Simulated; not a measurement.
A SiP cell: a random packing after short dynamics, relaxed.

```
CELL_PARAMETERS angstrom
6.71037 -0.04806 -0.96675
-0.02766 6.24859 0.07955
-0.89535 0.10838 7.83695
ATOMIC_POSITIONS crystal
Si 0.79194 0.29243 0.46327
Si 0.24925 0.35352 0.57085
Si 0.17117 0.86296 0.82562
Si 0.26411 0.85954 0.38686
Si 0.67157 0.86926 0.80290
Si 0.02538 0.57276 0.24967
Si 0.80115 0.67855 0.41568
Si 0.87532 0.96496 0.61209
P 0.94704 0.68440 0.95833
P 0.59030 0.36792 0.01914
P 0.86577 0.22733 0.20232
P 0.49539 0.75656 0.24006
P 0.37286 0.68655 0.67081
P 0.43426 0.11940 0.83681
P 0.44419 0.22035 0.39872
P 0.35187 0.43637 0.16516
```

Theory: DFT PBE, scalar-relativistic, plane waves, PAW.

Cutoff 420 eV; k points 5×5×5 on the computed 16-atom cell (Γ-centred); Gaussian smearing, width 0.02 eV; no spin polarisation.

Q: Describe its local order.

A: Counting as bonded all pairs within 1.2 times the summed covalent radii:

```json
{"atom → neighbour": "P → P", "mean count": "1.25", "mean length (Å)": "2.23", "spread (Å)": "0.02"}
{"atom → neighbour": "P → Si", "mean count": "2.12", "mean length (Å)": "2.35", "spread (Å)": "0.09"}
{"atom → neighbour": "Si → P", "mean count": "2.12", "mean length (Å)": "2.35", "spread (Å)": "0.09"}
{"atom → neighbour": "Si → Si", "mean count": "1.75", "mean length (Å)": "2.38", "spread (Å)": "0.05"}
```

Angles between all pairs of such bonds at an atom (mean ± spread): 107 ± 14° at P, 108 ± 20° at Si.

Q: Does it have a gap?

A: It has a gap on the mesh of 0.23 eV. Levels at Γ next to the Fermi level (eV from it): -1.91, -1.53, -1.45, -1.38, -0.76, -0.21, 0.58, 0.76, 1.13, 1.26, 1.57, 1.78. It lies 0.16 eV/atom above the elements' standard states (static lattices, no corrections for gases).

The final mesh leaves forces up to 0.34 eV/Å and stresses up to 0.3 GPa: the relaxation ran on a coarser mesh, so the cell's shape, its bonds and its energy belong partly to that mesh.

An odd mesh misses points on the zone edge, so a gap read on it can be too wide.

Cost: 2 runs of about 9 core-minutes in all (earlier runs that led there not counted), on Arm Neoverse V1 (shared hosts).